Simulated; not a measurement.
What DFT gives for CaS

```
Ca S
1.0
     0.00000    2.72317    2.72317
     2.72317    0.00000    2.72317
     2.72317    2.72317    0.00000
Ca S
1 1
Direct
  0.00000 0.00000 0.00000
  0.50000 0.50000 0.50000
```

Method: r2SCAN, no spin polarisation; PAW, plane waves to 500 eV, 8×8×8 Γ-centred mesh, tetrahedron occupations, atoms fixed.

Task: Is it stable against the elements?

Result: -2.37 eV an atom against the elements' usual phases (free molecules for gases, crystals otherwise, with no correction for O₂ or N₂), so it is bound against them; other compounds may still compete. Relaxing would lower it.

Task: Give the Bader charges.

Result: Bader charges in e: Ca +1.47, S -1.47. In the mean Ca gives up most and S takes most.

Task: What does the stress say?

Result: The pressure is 10.9 GPa (compression positive), so with the atoms held at these fractions the cell would first expand.

Task: What is the band gap?

Result: The gap is 2.43 eV, indirect (the least direct gap found is 3.35 eV).

Origin: a known structure type with other elements, at an estimated volume, so it need not be a known compound. Caveats: empty levels are not fully converged; forces and stress under tetrahedra may miss the slope of the energy.

Timing: the run behind this (2 atoms in its input) took 11 s of wall time on one thread (processor not recorded). The program was a development build.
